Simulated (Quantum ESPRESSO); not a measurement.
# MgO (Periclase): zone-centre phonons, part 3 of 4

Which modes does MgO (Periclase) have at the zone centre?

Quantum ESPRESSO 7.5; DFT LDA, scalar-relativistic, plane waves, PseudoDojo norm-conserving pseudopotentials.

So far. Step 6 (Zone-centre analysis): The rule moves no optical mode by more than 0.1 cm⁻¹. Step 7 (Modes along a direction of q (1 0 0)): The field moves one mode, from 409 to 717 cm⁻¹; the others stay.

The database entry behind the starting cell differs from later determinations by our own check (about 0.1 % long), so it need not match the best structure at ambient conditions.

**9. Linear response at Γ, volume × 0.94**

It starts from a fresh copy of the ground state of step 8.

ph.in reads:

```
phonons
 &inputph
    prefix='x',
    outdir='./tmp',
    fildyn='s.dyn',
    tr2_ph=1.0d-18,
    epsil=.true.,
 /
0.000000000000 0.000000000000 0.000000000000
```

Launch:

```sh
> OMP_NUM_THREADS=1 mpirun -n 4 ph.x -nk 4 -in ph.in > ph.out
```

Log:

```text
[banners, grids, parts of the stress and lines that vanish by symmetry left out]
[banner, memory and clock lines left out]
Program PHONON v.7.5

     ./tmp/x.save/

     IMPORTANT: XC functional enforced from input :
     Exchange-correlation= PW
                           (   1   4   0   0   0   0   0)
     Any further DFT definition will be discarded
     Please, verify this is what you really want

     G-vector sticks info

     Reading collected, re-writing distributed wavefunctions in ./tmp/

     Number and degeneracy of irreps per q-point
       N         xq(1)         xq(2)         xq(3)   N irreps
       1   0.000000000   0.000000000   0.000000000       2
        3   3

     Calculation of q =    0.0000000   0.0000000   0.0000000

     phonons

     bravais-lattice index     =            2
     lattice parameter (alat)  =       7.7014  a.u.
     unit-cell volume          =     114.1941 (a.u.)^3
     number of atoms/cell      =            2
     number of atomic types    =            2
     kinetic-energy cut-off    =      92.0000  Ry
     charge density cut-off    =     368.0000  Ry
     convergence threshold     =      1.0E-18
     beta                      =       0.7000
     number of iterations used =            4
     Exchange-correlation= PW
                           (   1   4   0   0   0   0   0)

     celldm(1)=    7.70137  celldm(2)=    0.00000  celldm(3)=    0.00000
     celldm(4)=    0.00000  celldm(5)=    0.00000  celldm(6)=    0.00000

     crystal axes: (cart. coord. in units of alat)
               a(1) = ( -0.5000  0.0000  0.5000 )
               a(2) = (  0.0000  0.5000  0.5000 )
               a(3) = ( -0.5000  0.5000  0.0000 )

     reciprocal axes: (cart. coord. in units 2 pi/alat)
               b(1) = ( -1.0000 -1.0000  1.0000 )
               b(2) = (  1.0000  1.0000  1.0000 )
               b(3) = ( -1.0000  1.0000 -1.0000 )

     Atoms inside the unit cell:

     Cartesian axes

     site n.  atom      mass           positions (alat units)
        1  Mg     24.3050   tau(    1) = (    0.00000    0.00000    0.00000  )
        2  O      15.9990   tau(    2) = (   -0.50000    0.50000    0.50000  )

     Computing dynamical matrix for
                    q = (   0.0000000   0.0000000   0.0000000 )

     49 Sym.Ops. (with q -> -q+G )

     G cutoff =  552.8711  (  13635 G-vectors)     FFT grid: ( 36, 36, 36)
     number of k points=    72
                       cart. coord. in units 2pi/alat
        k(    1) = (   0.0000000   0.0000000   0.0000000), wk =   0.0011574
        k(    2) = (  -0.0833333   0.0833333  -0.0833333), wk =   0.0092593
        k(    3) = (  -0.1666667   0.1666667  -0.1666667), wk =   0.0092593
        [... further k-points left out ...]

     PseudoPot. # 1 for Mg read from file:
     ./pseudo/Mg.upf
     Pseudo is Norm-conserving, Zval = 10.0
     Using radial grid of 1510 points,  4 beta functions with:
                l(1) =   0
                l(2) =   0
                l(3) =   1
                l(4) =   1

     PseudoPot. # 2 for O  read from file:
     ./pseudo/O.upf
     Pseudo is Norm-conserving + core correction, Zval =  6.0
     Using radial grid of  926 points,  5 beta functions with:
                l(1) =   0
                l(2) =   0
                l(3) =   1
                l(4) =   1
                l(5) =   2

     Mode symmetry, O_h (m-3m)  point group:

     Electric field:
     Dielectric constant
     Born effective charges as d Force / d E

     Atomic displacements:
     There are    2 irreducible representations

     Representation     1      3 modes -  To be done

     Representation     2      3 modes -  To be done

     Alpha used in Ewald sum =   2.8000

     Electric Fields Calculation

      iter #   1   av.it.:   5.8
      thresh= 1.000E-02 alpha_mix =  0.700 |ddv_scf|^2 =  8.275E-09

      iter #   2   av.it.:  11.3
      thresh= 9.096E-06 alpha_mix =  0.700 |ddv_scf|^2 =  8.541E-11

      iter #   3   av.it.:  11.5
      thresh= 9.242E-07 alpha_mix =  0.700 |ddv_scf|^2 =  6.152E-12

      iter #   4   av.it.:  11.5
      thresh= 2.480E-07 alpha_mix =  0.700 |ddv_scf|^2 =  7.121E-14

      iter #   5   av.it.:  11.4
      thresh= 2.669E-08 alpha_mix =  0.700 |ddv_scf|^2 =  1.807E-16

      iter #   6   av.it.:  11.6
      thresh= 1.344E-09 alpha_mix =  0.700 |ddv_scf|^2 =  9.284E-19

     End of electric fields calculation

          Dielectric constant in cartesian axis

          (       3.111179954       0.000000000       0.000000000 )
          (       0.000000000       3.111179954       0.000000000 )
          (       0.000000000       0.000000000       3.111179954 )

          Effective charges (d Force / dE) in cartesian axis without acoustic sum rule applied (asr)

           atom    1  Mg    Mean Z*:        1.94661
      Ex  (        1.94661       -0.00000       -0.00000 )
      Ey  (       -0.00000        1.94661        0.00000 )
      Ez  (       -0.00000        0.00000        1.94661 )
           atom    2  O     Mean Z*:       -1.94637
      Ex  (       -1.94637        0.00000        0.00000 )
      Ey  (        0.00000       -1.94637       -0.00000 )
      Ez  (        0.00000       -0.00000       -1.94637 )

          Effective charges Sum: Mean:        0.00024
              0.00024        0.00000       -0.00000
              0.00000        0.00024        0.00000
             -0.00000        0.00000        0.00024

          Effective charges (d Force / dE) in cartesian axis with asr applied:
           atom    1  Mg    Mean Z*:        1.94649
      E*x (        1.94649       -0.00000       -0.00000 )
      E*y (       -0.00000        1.94649        0.00000 )
      E*z (       -0.00000        0.00000        1.94649 )
           atom    2  O     Mean Z*:       -1.94649
      E*x (       -1.94649        0.00000        0.00000 )
      E*y (        0.00000       -1.94649       -0.00000 )
      E*z (        0.00000       -0.00000       -1.94649 )

     Representation #   1 modes #   1   2   3

     Self-consistent Calculation

      iter #   1   av.it.:   7.0
      thresh= 1.000E-02 alpha_mix =  0.700 |ddv_scf|^2 =  1.151E-06

      iter #   2   av.it.:  11.7
      thresh= 1.073E-04 alpha_mix =  0.700 |ddv_scf|^2 =  5.541E-09

      iter #   3   av.it.:  11.8
      thresh= 7.444E-06 alpha_mix =  0.700 |ddv_scf|^2 =  1.386E-10

      iter #   4   av.it.:  11.8
      thresh= 1.177E-06 alpha_mix =  0.700 |ddv_scf|^2 =  9.978E-13

      iter #   5   av.it.:  11.9
      thresh= 9.989E-08 alpha_mix =  0.700 |ddv_scf|^2 =  6.430E-16

      iter #   6   av.it.:  12.1
      thresh= 2.536E-09 alpha_mix =  0.700 |ddv_scf|^2 =  2.214E-17

      iter #   7   av.it.:  12.3
      thresh= 4.705E-10 alpha_mix =  0.700 |ddv_scf|^2 =  7.338E-20

     End of self-consistent calculation

     Convergence has been achieved

     Representation #   2 modes #   4   5   6

     Self-consistent Calculation

      iter #   1   av.it.:   7.8
      thresh= 1.000E-02 alpha_mix =  0.700 |ddv_scf|^2 =  4.560E-06

      iter #   2   av.it.:  11.8
      thresh= 2.135E-04 alpha_mix =  0.700 |ddv_scf|^2 =  1.909E-08

      iter #   3   av.it.:  12.2
      thresh= 1.382E-05 alpha_mix =  0.700 |ddv_scf|^2 =  8.934E-11

      iter #   4   av.it.:  12.0
      thresh= 9.452E-07 alpha_mix =  0.700 |ddv_scf|^2 =  5.048E-12

      iter #   5   av.it.:  12.1
      thresh= 2.247E-07 alpha_mix =  0.700 |ddv_scf|^2 =  2.544E-14

      iter #   6   av.it.:  12.0
      thresh= 1.595E-08 alpha_mix =  0.700 |ddv_scf|^2 =  3.839E-17

      iter #   7   av.it.:  11.7
      thresh= 6.196E-10 alpha_mix =  0.700 |ddv_scf|^2 =  2.728E-18

      iter #   8   av.it.:  12.2
      thresh= 1.652E-10 alpha_mix =  0.700 |ddv_scf|^2 =  4.628E-21

     End of self-consistent calculation

     Convergence has been achieved

     Number of q in the star =    1
     List of q in the star:
          1   0.000000000   0.000000000   0.000000000

          Dielectric constant in cartesian axis

          (       3.111179954       0.000000000       0.000000000 )
          (       0.000000000       3.111179954       0.000000000 )
          (       0.000000000       0.000000000       3.111179954 )

          Effective charges (d Force / dE) in cartesian axis without acoustic sum rule applied (asr)

           atom    1  Mg    Mean Z*:        1.94661
      Ex  (        1.94661       -0.00000       -0.00000 )
      Ey  (       -0.00000        1.94661        0.00000 )
      Ez  (       -0.00000        0.00000        1.94661 )
           atom    2  O     Mean Z*:       -1.94637
      Ex  (       -1.94637        0.00000        0.00000 )
      Ey  (        0.00000       -1.94637       -0.00000 )
      Ez  (        0.00000       -0.00000       -1.94637 )

          Effective charges Sum: Mean:        0.00024
              0.00024        0.00000       -0.00000
              0.00000        0.00024        0.00000
             -0.00000        0.00000        0.00024

          Effective charges (d Force / dE) in cartesian axis with asr applied:
           atom    1  Mg    Mean Z*:        1.94649
      E*x (        1.94649       -0.00000       -0.00000 )
      E*y (       -0.00000        1.94649        0.00000 )
      E*z (       -0.00000        0.00000        1.94649 )
           atom    2  O     Mean Z*:       -1.94649
      E*x (       -1.94649        0.00000        0.00000 )
      E*y (        0.00000       -1.94649       -0.00000 )
      E*z (        0.00000       -0.00000       -1.94649 )

     Diagonalizing the dynamical matrix

     q = (    0.000000000   0.000000000   0.000000000 )

 **************************************************************************
     freq (    1) =       0.087602 [THz] =       2.922085 [cm-1]
     freq (    2) =       0.087602 [THz] =       2.922085 [cm-1]
     freq (    3) =       0.087602 [THz] =       2.922085 [cm-1]
     freq (    4) =      14.062117 [THz] =     469.061747 [cm-1]
     freq (    5) =      14.062117 [THz] =     469.061747 [cm-1]
     freq (    6) =      14.062117 [THz] =     469.061747 [cm-1]
 **************************************************************************

     Mode symmetry, O_h (m-3m)  point group:

     freq (   1-   3) =          2.9  [cm-1]   --> T_1u G_15  G_4- I
     freq (   4-   6) =        469.1  [cm-1]   --> T_1u G_15  G_4- I
```

Run time: 2.1 min. Hardware: 4 MPI ranks of Arm Neoverse V1, shared host; 8.2 min of CPU time.

This step gave:

* miss of the charge sum rule: 2.40e-4 e
* largest acoustic frequency at the zone centre before the sum rule: 2.92 cm⁻¹
* highest optical zone-centre mode (no LO-TO term): 469.1 cm⁻¹
* lowest optical zone-centre mode: 469.1 cm⁻¹
* mean high-frequency dielectric constant: 3.111
* largest Born charge in size (third of the trace): 1.947 e

Born charge (rows field, columns displacement), before the sum rule (e), principal values of the symmetric part by kind of site:

| atom | atoms with these values | low | middle | high | mean |
| --- | --- | --- | --- | --- | --- |
| Mg1 | 1 | 1.95 | 1.95 | 1.95 | 1.95 |
| O2 | 1 | -1.95 | -1.95 | -1.95 | -1.95 |

In full for Mg1:

```
1.95 0.00 0.00
0.00 1.95 0.00
0.00 0.00 1.95
```

High-frequency dielectric tensor:

```
3.11 0.00 0.00
0.00 3.11 0.00
0.00 0.00 3.11
```

The highest optical mode without the LO-TO term lies at 469.1 cm⁻¹.

**10. Ground state, volume × 0.97**

scf.in reads:

```
 &control
    calculation='scf',
    prefix='x',
    outdir='./tmp',
    pseudo_dir='./pseudo',
    tprnfor=.true.,
    tstress=.true.,
 /
 &system
    ibrav=2,
    celldm(1)=7.78244152,
    nat=2,
    ntyp=2,
    ecutwfc=92.0,
    occupations='fixed',
    nbnd=10,
 /
 &electrons
    conv_thr=1.0d-12,
    mixing_beta=0.7,
    electron_maxstep=100,
 /
ATOMIC_SPECIES
 Mg     24.3050  Mg.upf
 O      15.9990  O.upf
ATOMIC_POSITIONS crystal
 Mg     0.000000000   0.000000000   0.000000000
 O      0.500000000   0.500000000   0.500000000
K_POINTS automatic
 12 12 12 0 0 0
```

Launch:

```sh
> OMP_NUM_THREADS=1 mpirun -n 4 pw.x -nk 4 -in scf.in > scf.out
```

Log:

```text
[banners, grids, parts of the stress and lines that vanish by symmetry left out]
[banner, memory and clock lines left out]
Program PWSCF v.7.5

[...]
kinetic-energy cutoff     =      92.0000  Ry
     charge density cutoff     =     368.0000  Ry
     scf convergence threshold =      1.0E-12
[...]
Exchange-correlation= SLA  PW   NOGX NOGC
                           (   1   4   0   0   0   0   0)
[...]
48 Sym. Ops., with inversion, found
[...]
number of k points=    72
[...]
End of self-consistent calculation
[...]
highest occupied, lowest unoccupied level (ev):     8.5518   13.9324
!    total energy              =    -151.83454370 Ry
[...]
convergence has been achieved in  12 iterations
[...]
atom    1 type  1   force =    -0.00000000   -0.00000000    0.00000000
     atom    2 type  2   force =     0.00000000    0.00000000    0.00000000
     Total force =     0.000000     Total SCF correction =     0.000000
[...]
total   stress  (Ry/bohr**3)                   (kbar)     P=       55.76
[...]
XML data file, charge density, pseudopotentials, collected wavefunctions
```

It took 7.9 s on 4 MPI ranks.

Read from the output:

* volume per atom: 8.731 Å³
* pressure: 5.576 GPa
* gap on the k-mesh: 5.381 eV

**11. Linear response at Γ, volume × 0.97**

It starts from a fresh copy of the ground state of step 10.

ph.in is that of step 9.

Launch:

```sh
> OMP_NUM_THREADS=1 mpirun -n 4 ph.x -nk 4 -in ph.in > ph.out
```

Log:

```text
[banners, grids, parts of the stress and lines that vanish by symmetry left out]
[banner, memory and clock lines left out]
Program PHONON v.7.5

[...]
Exchange-correlation= PW
                           (   1   4   0   0   0   0   0)
[...]
kinetic-energy cut-off    =      92.0000  Ry
     charge density cut-off    =     368.0000  Ry
     convergence threshold     =      1.0E-18
[...]
Exchange-correlation= PW
                           (   1   4   0   0   0   0   0)
[...]
q = (   0.0000000   0.0000000   0.0000000 )
     49 Sym.Ops. (with q -> -q+G )
     G cutoff =  564.5726  (  14163 G-vectors)     FFT grid: ( 36, 36, 36)
     number of k points=    72
[...]
Mode symmetry, O_h (m-3m)  point group:
[...]
Dielectric constant
[...]
End of electric fields calculation
          Dielectric constant in cartesian axis
          (       3.140264899      -0.000000000      -0.000000000 )
[...]
Ey  (       -0.00000        1.95929        0.00000 )
      Ez  (       -0.00000        0.00000        1.95929 )
           atom    2  O     Mean Z*:       -1.95904
      Ex  (       -1.95904       -0.00000        0.00000 )
      Ey  (        0.00000       -1.95904       -0.00000 )
      Ez  (       -0.00000       -0.00000       -1.95904 )
          Effective charges Sum: Mean:        0.00025
[...]
Effective charges (d Force / dE) in cartesian axis with asr applied:
           atom    1  Mg    Mean Z*:        1.95917
[...]
atom    2  O     Mean Z*:       -1.95917
[...]
q = (    0.000000000   0.000000000   0.000000000 )
[...]
freq (    1) =       0.082429 [THz] =       2.749540 [cm-1]
     freq (    2) =       0.082429 [THz] =       2.749540 [cm-1]
     freq (    3) =       0.082429 [THz] =       2.749540 [cm-1]
     freq (    4) =      13.143124 [THz] =     438.407437 [cm-1]
     freq (    5) =      13.143124 [THz] =     438.407437 [cm-1]
     freq (    6) =      13.143124 [THz] =     438.407437 [cm-1]
[...]
Mode symmetry, O_h (m-3m)  point group:
     freq (   1-   3) =          2.7  [cm-1]   --> T_1u G_15  G_4- I
     freq (   4-   6) =        438.4  [cm-1]   --> T_1u G_15  G_4- I
```

The job ended after 2.2 min (4 MPI ranks; 8.8 min of CPU time).

This step gave:

* miss of the charge sum rule: 2.50e-4 e
* largest acoustic frequency at the zone centre before the sum rule: 2.75 cm⁻¹
* highest optical zone-centre mode (no LO-TO term): 438.4 cm⁻¹
* lowest optical zone-centre mode: 438.4 cm⁻¹
* mean high-frequency dielectric constant: 3.140
* largest Born charge in size (third of the trace): 1.959 e

Born charge (rows field, columns displacement), before the sum rule (e), principal values of the symmetric part by kind of site:

| atom | atoms with these values | low | middle | high | mean |
| --- | --- | --- | --- | --- | --- |
| Mg1 | 1 | 1.96 | 1.96 | 1.96 | 1.96 |
| O2 | 1 | -1.96 | -1.96 | -1.96 | -1.96 |

In full for O2:

```
-1.96  0.00  0.00
 0.00 -1.96  0.00
 0.00  0.00 -1.96
```

The highest optical mode without the LO-TO term lies at 438.4 cm⁻¹, -30.6 from the run before.

**12. Self-consistent run for the response, volume × 1.03**

Changes to scf.in since step 10:

```diff
@@ -10,3 +10,3 @@
     ibrav=2,
-    celldm(1)=7.78244152,
+    celldm(1)=7.93970493,
     nat=2,
```

Launch:

```sh
> OMP_NUM_THREADS=1 mpirun -n 4 pw.x -nk 4 -in scf.in > scf.out
```

Log:

```text
[banners, grids, parts of the stress and lines that vanish by symmetry left out]
[banner, memory and clock lines left out]
Program PWSCF v.7.5

[...]
kinetic-energy cutoff     =      92.0000  Ry
     charge density cutoff     =     368.0000  Ry
     scf convergence threshold =      1.0E-12
[...]
Exchange-correlation= SLA  PW   NOGX NOGC
                           (   1   4   0   0   0   0   0)
[...]
48 Sym. Ops., with inversion, found
[...]
number of k points=    72
[...]
End of self-consistent calculation
[...]
highest occupied, lowest unoccupied level (ev):     7.7836   12.5476
!    total energy              =    -151.83461333 Ry
[...]
convergence has been achieved in  15 iterations
[...]
atom    1 type  1   force =     0.00000000   -0.00000000    0.00000000
     atom    2 type  2   force =     0.00000000    0.00000000    0.00000000
     Total force =     0.000000     Total SCF correction =     0.000000
[...]
total   stress  (Ry/bohr**3)                   (kbar)     P=      -47.98
[...]
XML data file, charge density, pseudopotentials, collected wavefunctions
```

The job ended after 9.3 s (4 MPI ranks).

This step gave:

* volume per atom: 9.271 Å³
* pressure: -4.798 GPa
* gap on the k-mesh: 4.764 eV

**13. Linear response at Γ, volume × 1.03**

It starts from a fresh copy of the ground state of step 12.

ph.in is that of step 11.

Launch:

```sh
> OMP_NUM_THREADS=1 mpirun -n 4 ph.x -nk 4 -in ph.in > ph.out
```

Log:

```text
[banners, grids, parts of the stress and lines that vanish by symmetry left out]
[banner, memory and clock lines left out]
Program PHONON v.7.5

[...]
Exchange-correlation= PW
                           (   1   4   0   0   0   0   0)
[...]
kinetic-energy cut-off    =      92.0000  Ry
     charge density cut-off    =     368.0000  Ry
     convergence threshold     =      1.0E-18
[...]
Exchange-correlation= PW
                           (   1   4   0   0   0   0   0)
[...]
q = (   0.0000000   0.0000000   0.0000000 )
     49 Sym.Ops. (with q -> -q+G )
     G cutoff =  587.6203  (  15009 G-vectors)     FFT grid: ( 36, 36, 36)
     number of k points=    72
[...]
Mode symmetry, O_h (m-3m)  point group:
[...]
Dielectric constant
[...]
End of electric fields calculation
          Dielectric constant in cartesian axis
          (       3.204381409      -0.000000000      -0.000000000 )
[...]
Ey  (       -0.00000        1.98412        0.00000 )
      Ez  (       -0.00000        0.00000        1.98412 )
           atom    2  O     Mean Z*:       -1.98386
      Ex  (       -1.98386       -0.00000       -0.00000 )
      Ey  (       -0.00000       -1.98386        0.00000 )
      Ez  (       -0.00000        0.00000       -1.98386 )
          Effective charges Sum: Mean:        0.00027
[...]
Effective charges (d Force / dE) in cartesian axis with asr applied:
           atom    1  Mg    Mean Z*:        1.98399
[...]
atom    2  O     Mean Z*:       -1.98399
[...]
q = (    0.000000000   0.000000000   0.000000000 )
[...]
freq (    1) =       0.071882 [THz] =       2.397717 [cm-1]
     freq (    2) =       0.071882 [THz] =       2.397717 [cm-1]
     freq (    3) =       0.071882 [THz] =       2.397717 [cm-1]
     freq (    4) =      11.419263 [THz] =     380.905620 [cm-1]
     freq (    5) =      11.419263 [THz] =     380.905620 [cm-1]
     freq (    6) =      11.419263 [THz] =     380.905620 [cm-1]
[...]
Mode symmetry, O_h (m-3m)  point group:
     freq (   1-   3) =          2.4  [cm-1]   --> T_1u G_15  G_4- I
     freq (   4-   6) =        380.9  [cm-1]   --> T_1u G_15  G_4- I
```

The job ended after 2.3 min (4 MPI ranks).

This step gave:

| Item | Value |
| --- | --- |
| miss of the charge sum rule | 2.60e-4 e |
| largest acoustic frequency at the zone centre before the sum rule | 2.4 cm⁻¹ |
| highest optical zone-centre mode (no LO-TO term) | 380.9 cm⁻¹ |
| lowest optical zone-centre mode | 380.9 cm⁻¹ |
| mean high-frequency dielectric constant | 3.204 |
| largest Born charge in size (third of the trace) | 1.984 e |

Born charge (rows field, columns displacement), before the sum rule (e), principal values of the symmetric part by kind of site:

| atom | atoms with these values | low | middle | high | mean |
| --- | --- | --- | --- | --- | --- |
| Mg1 | 1 | 1.98 | 1.98 | 1.98 | 1.98 |
| O2 | 1 | -1.98 | -1.98 | -1.98 | -1.98 |

In full for O2:

```
-1.98  0.00  0.00
 0.00 -1.98  0.00
 0.00  0.00 -1.98
```

The highest optical mode without the LO-TO term lies at 380.9 cm⁻¹, -57.5 from the run before.

(Part 3 of 4 ends here.)

[Host names and launcher messages were left out of these logs when they were recorded.]

[Logs are printed without paths, hosts, clocks, repeated set-up lines and the standing remarks that a program may print on its own settings, such as how far it seeks lower states.]

[Hosts, paths, dates, database ids (printed as entryN), source tags and the programs' standing remarks are cut or masked in the printed files.]
